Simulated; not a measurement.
**N started in the widest void in wurtzite ZnO, 97 atoms, charge −1**

All numbers come from an electronic-structure code (PAW, plane waves, no spin–orbit coupling) at the single k point (¼, ¼, ¼) without its symmetry partners. The atoms were relaxed with PBEsol in a fixed cell; other functionals are single points on those atoms unless said otherwise. The valence top and gap of the host come from its small cell on a dense mesh, with the band extrema sought between the mesh points, lined up by the mean potential, PBEsol gap 0.70 eV, HSE06 gap 2.53 eV. The charge correction uses an assumed dielectric constant of 8.3.

Cell: a = 9.690 Å, b = 11.189 Å, c = 10.429 Å, α = 90.00°, β = 90.00°, γ = 90.00°.

Nearest atoms after relaxation, from the placed atom (for vacancies from the middle of the vacant sites): Zn at 2.07 Å, Zn at 2.08 Å, Zn at 2.09 Å, Zn at 2.13 Å, Zn at 2.30 Å, Zn at 2.32 Å, O at 2.35 Å, O at 2.35 Å.

Chemical potentials μ are those of reference phases of the elements at zero temperature by the same functional (the usual solids, diamond for C, grey Sn, and the molecules H2, N2, O2, F2, Cl2, Br2 and S8).

```
functional  E(defect) − E(host) − Σ nμ + q·E_VBM (eV)  monopole (eV)  alignment (eV)  formation energy at E_F = VBM (eV)  moment (μB)             wall time, shared host
    PBEsol                                       7.29           0.24           -0.08                                7.45          2.0  20 s on NVIDIA GB200 (relaxation)
     HSE06                                       9.35           0.24           -0.07                                9.52          2.0               81 s on NVIDIA GB200
```

HSE06 one-electron levels near the gap (the ten most localised at most), from the host's valence top, not corrected for the charge's images:

```csv
level (eV),spin,filling,atoms sharing it,element of the atom with most weight
-0.20,up,1.00,75.2,spread
-0.15,down,1.00,63.6,spread
-0.13,up,1.00,72.5,spread
-0.09,down,1.00,65.6,spread
0.19,up,1.00,7.2,N
0.36,up,1.00,7.3,N
0.62,up,1.00,6.2,N
1.16,down,1.00,5.3,N
```

The charge may sit partly in a band of the host, at the cell's one k point and not at the band edge; then the formation energy is too high and the charge correction doesn't apply as it stands.

All elements are taken at their own reference at once; growth conditions shift these energies, within the limits that competing phases set.

One k point and a cell of this size can leave errors of several tenths of an eV in such numbers.
